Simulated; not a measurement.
Method: DFT PBE, scalar-relativistic, plane waves, PAW. All cells share a 420 eV cutoff and Γ-centred k meshes spaced at most about 0.3 Å⁻¹ (about 0.25 or finer for metals, 2π included). No spin polarisation.

Each guess is relaxed in cell and atoms at zero pressure, on a coarse mesh first where it starts far from rest and then on a converged one. The steps can't lower the symmetry of the start, but it can rise. Energies are static (0 K, no zero-point motion).

Two unrelaxed guesses for LaF₅:

Guess 1.

```yaml
crystal:
  lattice:
    - [4.14271, 0.00000, 0.00000]
    - [0.00000, 4.14271, 0.00000]
    - [0.00000, 0.00000, 5.90821]
  atoms:
    - { symbol: La, position: [0.00000, 0.00000, 0.50000] }
    - { symbol: F, position: [0.50000, 0.50000, 0.69425] }
    - { symbol: F, position: [0.50000, 0.50000, 0.30575] }
    - { symbol: F, position: [0.50000, 0.50000, 0.84641] }
    - { symbol: F, position: [0.50000, 0.50000, 0.15359] }
    - { symbol: F, position: [0.50000, 0.50000, 0.00000] }
```

Guess 2.

```yaml
crystal:
  lattice:
    - [2.29430, -3.06222, 0.00000]
    - [2.29430, 3.06222, 0.00000]
    - [0.00000, 0.00000, 6.19978]
  atoms:
    - { symbol: La, position: [0.50000, 0.50000, 0.00000] }
    - { symbol: F, position: [0.00000, 0.50000, 0.50000] }
    - { symbol: F, position: [0.50000, 0.00000, 0.50000] }
    - { symbol: F, position: [0.50000, 0.50000, 0.65527] }
    - { symbol: F, position: [0.50000, 0.50000, 0.34473] }
    - { symbol: F, position: [0.00000, 0.00000, 0.00000] }
```

Question: Do they relax into the same structure? If not, which is lower?

Answer: No. Guess 2 ends lower, by 0.39 eV/atom. Guess 1: P4/mmm at 16.9 Å³/atom → P4/mmm at 18.9 Å³/atom; Guess 2: Cmmm at 14.5 Å³/atom → Cmmm at 33.6 Å³/atom. Counting F atoms around La (those within 1.25 times the shortest such distance or 1.15 times the sum of covalent radii, 1.27 where that leaves under three), the end of guess 1 has La 8 and the end of guess 2 has La 4. End of guess 1. Conventional cell: a = 3.295 Å, c = 10.432 Å. La has 8 F at 2.59 Å and 4 La at 3.30 Å; F on a site of symmetry 4mm is surrounded by 1 F at 2.25 Å, 1 F at 2.42 Å and 4 La at 2.59 Å; F on a second site of symmetry 4mm is surrounded by 1 F at 1.67 Å and 1 F at 2.42 Å (long against covalent radii, as for large ions); 1 more site not described. End of guess 2. Conventional cell: a = 4.486 Å, b = 13.889 Å, c = 6.479 Å. La has 2 F at 2.11 Å and 2 F at 2.24 Å; around F on a site of symmetry 2/m lie 2 F at 2.24 Å (long against covalent radii, as for large ions); F on a site of symmetry mm2 has 1 La at 2.11 Å and 1 F at 2.27 Å; 1 more site not described.

Ends held by symmetry can be saddle points. Neither end is the lowest form computed: that has space group P-6m2 (No. 187) and lies 0.32 eV/atom below the better end. No dispersion correction is applied, so the spacing and binding between layers, chains or molecules are poorly described (Cmmm, P4/mmm), and this can change margins and order among such cells. Some types were kept out of the candidates beforehand, so the set may lack a known form.
